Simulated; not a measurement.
An input:

```yaml
crystal:
  lattice:
    - [3.854890359, 0.0, 0.0]
    - [-1.9274451795, 3.3384329797, 0.0]
    - [0.0, 0.0, 2.3611187515]
  atoms:
    - { symbol: Co, position: [0.0, 1.0, 0.0] }
    - { symbol: Co, position: [0.3333333333, 0.6666666667, 0.5] }
    - { symbol: Co, position: [0.6666666667, 0.3333333333, 0.5] }
hamiltonian:
  xc: pbesol
  pseudopotentials:
    kind: paw
    paw:
      Co: "pseudopotentials/Co.paw"
basis:
  ecutwfc: 420
  fft_grid_basis: typed
kpoints:
  mp_grid: { grid: [12, 12, 17], shift: [0, 0, 0] }
magnetization:
  spin_polarized: false
scf:
  occupations: { method: fermi_dirac, width: 0.1 }
```

Terminal output

```
Warning: the record states the generating functional pbe (its physics header spells it `PBE`), which answers neither for hamiltonian.xc's functional nor for the pbesol family's — results may be inconsistent (PPs are generated against a specific XC)
Engine: dft, aarch64-unknown-linux-gnu
Pseudopotentials: kind: paw
Pseudopotential: Co, paw, valence charge 17, recommended cutoff 420 eV (normal) 
Functional definition: PBEsol
  exchange = pbesol_x
  correlation = pbesol_c
Crystal: 3 atoms, lattice volume = 30.386 Å³
Basis set: ecut = 420 eV, 619 PW (Γ)
Bands: 31, of which v1, the nominal top of the filled ones, is band 26 counted from 1 (25 counted from 0)
Symmetry: 24 space group operations
Space group: P6/mmm (ITA 191), of the structure as read, at distance tolerance 3.1e-5 Å
k-points: 171 of 2448
Non-local potential: Co, projectors of the file, l = 0: 3, l = 1: 2, l = 2: 3, l = 3: 1
PAW form: soft (Blöchl's): semilocal exchange-correlation on the pseudo side does not see the compensation charge
PAW frozen core: Co, regenerated for the run's functional, and the local potential with it (the file was generated under x = pbe(κ = 0.804, μ = 0.2195149727645171), c = pbe(β = 0.06672455060314922))
PAW one-centre angular grid: Co, 590 points (default); XC on 64 Gauss nodes
Initial density: superposition of atomic densities (neutral atoms: chi_scale 0, normalization atom), corrected by the library's trained network
Initial wavefunctions: pseudopotential atomic-orbital guess
Functional: x = pbesol(κ = 0.804, μ = 0.12345679012345678), c = pbesol(β = 0.046)
SCF iter   1: F=—  HF=-15278.141906 eV  |F-HF|=—  |Δ(HF+E_count)|=         —  Δρ=4.04e-2  dr2=3.76e-1  ethr=1.77e-3  ⟨swp⟩=4.4  Hψ=16820  notcnv=0
SCF iter   2: F=—  HF=-15278.123330 eV  |F-HF|=—  |Δ(HF+E_count)|=   1.86e-2  Δρ=2.89e-2  dr2=2.31e-1  ethr=7.37e-4  ⟨swp⟩=2.0  Hψ=7167  notcnv=0
SCF iter   3: F=—  HF=-15278.115919 eV  |F-HF|=—  |Δ(HF+E_count)|=   7.41e-3  Δρ=7.61e-3  dr2=1.70e-2  ethr=4.53e-4  ⟨swp⟩=1.0  Hψ=5301  notcnv=0
SCF iter   4: F=—  HF=-15278.115402 eV  |F-HF|=—  |Δ(HF+E_count)|=   5.18e-4  Δρ=2.10e-3  dr2=5.87e-4  ethr=3.32e-5  ⟨swp⟩=1.0  Hψ=5304  notcnv=0
SCF iter   5: F=—  HF=-15278.115364 eV  |F-HF|=—  |Δ(HF+E_count)|=   3.76e-5  Δρ=6.24e-4  dr2=4.15e-5  ethr=1.15e-6  ⟨swp⟩=1.1  Hψ=5334  notcnv=0
SCF iter   6: F=—  HF=-15278.115383 eV  |F-HF|=—  |Δ(HF+E_count)|=   1.94e-5  Δρ=8.63e-5  dr2=6.59e-7  ethr=8.14e-8  ⟨swp⟩=2.7  Hψ=8348  notcnv=0
SCF iter   7: F=-15278.115383 eV  HF=-15278.115383 eV  |F-HF|=8.73e-8  |Δ(HF+E_count)|=   2.70e-7  Δρ=2.83e-5  dr2=9.09e-8  ethr=1.96e-10  ⟨swp⟩=3.0  Hψ=14696  notcnv=0
SCF 1 converged in 7 iterations: F = -15278.115383 eV  dr2 = 9.09e-8
SCF converged after 7 iterations
Free energy (F): -15278.115383 eV
Harris-Foulkes:  -15278.115383 eV  (|F-HF|=8.73e-8)
Internal energy: -15277.832810 eV  (E = F + TS)
E sigma→0 (E₀):  -15277.974097 eV
Entropy (-TS):   -0.282573 eV (-94.191 meV/atom)
Fermi energy:    20.089023 eV
--- Per-component energies (eV) ---
  E_band       = -660.945581
  E_kinetic    = 1369.691640
  E_local      = -8225.848380  (includes V_loc(G=0)·N_el)
  E_nonlocal   = 1365.322031
  E_hartree    = 3453.956815
  E_xc         = -475.752896
  E_vxc        = -616.898285  (∫ρ·V_xc dr)
  E_paw        = -4446.915737  (= ΣΔE_a)
  E_vpaw       = -1461.132855  (= ΣTr[D̂ρ^β])
  E_aug_tail   = 0.000241  (compensation charges beyond the density's cutoff)
  E_ewald      = -8318.851784
  E_core_change = 0.565258  (= ΣΔE_core)
  E_smearing   = -0.282573  (= −TS)
  E_closure    = -0.000000  (closes the sum)
  Σ components = -15278.115383   (vs F -15278.115383, Δ=0.00e0)
```

Time and hardware: the run behind this (3 atoms in its input) needed 3.1 s of wall time on 2 threads of Arm Neoverse V1. The host was shared with other jobs. The program was a development build.
